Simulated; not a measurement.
**Cold compression of TiPt**

```
CELL_PARAMETERS angstrom
3.17930 0.00000 0.00000
0.00000 3.17930 0.00000
0.00000 0.00000 3.17930
ATOMIC_POSITIONS crystal
Ti 0.50000 0.50000 0.50000
Pt 0.00000 0.00000 0.00000
```

The base volume is that of a database entry, with shape and atoms relaxed on PAW files at held volume, so it needn't be at zero pressure; the structure needn't be the stable phase, at rest or compressed.

Its volume is scaled, and at each volume shape and atoms are relaxed on PAW files; all methods then take that cell.

Level of theory: DFT with PBE, scalar-relativistic, in the program; a Γ-centred 11×11×11 k mesh, Fermi–Dirac smearing of 0.05 eV, no spin polarisation. LAPW: all electrons, basis error target 1 meV/atom; PAW: frozen-core files, cutoff 420 eV; crystal datasets: all electrons, by PAW datasets that the program makes for each cell.

Energies are extrapolated to zero smearing and count from the unscaled cell; pressure is positive in compression; gaps take the mesh and a band path. No temperature or zero-point motion is included.

Spin–orbit coupling is left out, which matters for the heavy atoms.

| V/V0 | V (Å³/atom) | P LAPW (GPa) | ΔE LAPW (eV/atom) | P PAW − LAPW (GPa) | ΔE PAW − LAPW (meV/atom) | space group | shortest distance (Å) |
| --- | --- | --- | --- | --- | --- | --- | --- |
| 1.00 | 16.07 | -0.03 | 0.000 | 0.02 | 0.0 | Pm-3m | 2.753 |
| 0.75 | 12.05 | 99.7 | 0.965 | 0.06 | 1.1 | Pm-3m | 2.502 |
| 0.70 | 11.25 | 142.9 | ? | 0.06 | 1.4 | Pm-3m | 2.445 |
| 0.50 | 8.03 | ? | 7.638 | -0.02 | 2.8 | Pm-3m | 2.185 |

(1) What belongs in the row "0.70", column "ΔE LAPW (eV/atom)"?

(2) What belongs in the row "0.50", column "P LAPW (GPa)"?

(3) At the smallest volume, how far do crystal datasets lie from LAPW in pressure?

(4) How do the Löwdin populations by LAPW change from the unscaled cell to the last row?

Results:

(1) 1.567.

(2) 551.0.

(3) crystal datasets: 0.00 GPa, on a LAPW pressure of 551.0 GPa.

(4) Ti 3s 1.98 → 1.91, Ti 4s 0.88 → 0.66, Ti 3p 6.00 → 5.96, Ti 3d 2.86 → 3.91, Pt 5s 1.97 → 1.90, Pt 6s 1.10 → 0.83, Pt 5d 8.93 → 8.70 electrons an atom. These are projections on the shells that the free atoms fill; 0.29 e a cell lies outside them at the start and 0.17 e at the end.

Time and hardware: 9 timed runs behind this (inputs of 2 atoms) took 1.1 to 15 s of wall time each (median 8.4 s), on one thread of AMD EPYC 9R45 (Zen 5). Launch command: `dft run input.yaml --threads 1 --pin off --max-ram 2048MiB --backend cpu --events-out ev --progress --plain --runs-dir out`. The hosts were shared, so the times are rough. The program was a development build.
